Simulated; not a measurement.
# Structures of InSb2: which is lowest?

Plane-wave DFT with scalar-relativistic PAW potentials, cutoff 420 eV, Γ-centred meshes chosen by cell and gap, Gaussian smearing with energies taken to zero width. Every cell was relaxed (cell and atoms) in a run of its own, within the symmetry of its start. Functional: PBE.

Relaxed structures (starts from databases or built by putting these elements on another compound's sites):
A. Fd-3m, 6 atoms in the computed cell, a = 9.045 Å; sites (symmetry × multiplicity) In -43m × 8, Sb .-3m × 16; start: built
B. Fm-3m, 3 atoms in the computed cell, a = 7.231 Å; sites (symmetry × multiplicity) In m-3m × 4, Sb -43m × 8; start: built
C. P4/mmm, 3 atoms in the computed cell, a = 4.414 Å, c = 4.995 Å; sites (symmetry × multiplicity) In 4/mmm × 1, Sb mmm. × 2; start: built
D. Pnnm, 6 atoms in the computed cell, a = 5.911 Å, b = 7.471 Å, c = 4.376 Å; sites (symmetry × multiplicity) In ..2/m × 2, Sb ..m × 4; start: built

Rank them by energy. Could pressure change the order?

```tsv
structure	group	E − E(lowest) (meV/atom)	V (Å³/atom)	gap on mesh (eV)
D	Pnnm	0.0	32.21	0.00
C	P4/mmm	36	32.44	0.00
A	Fd-3m	71	30.83	0.00
B	Fm-3m	147	31.51	0.00
```

D is lowest, 36 meV/atom under C. A is denser by 1.38 Å³/atom, so pressure favours it: ΔE/ΔV, with ΔE in eV and 1 eV/Å³ = 160.2 GPa, gives about 8 GPa for equal enthalpy if both cells were rigid, a rough figure since the two compress differently. Other structures may lie lower than all of these, and vibrations aren't counted.

Spin-orbit coupling is left out, which matters for the bands of heavy elements.

Time and hardware: 4 timed runs behind this (PBE cell relaxation; inputs of 3 to 6 atoms) needed 18 s to 2.4 min of wall time each, on one thread of Intel Xeon 6975P-C (Granite Rapids). Launch command: `dft run input.yaml --threads 1 --pin off --max-ram 2560MiB --backend cpu --events-out ev --progress --plain --runs-dir out`. The hosts were shared with other jobs. The program was a development build.
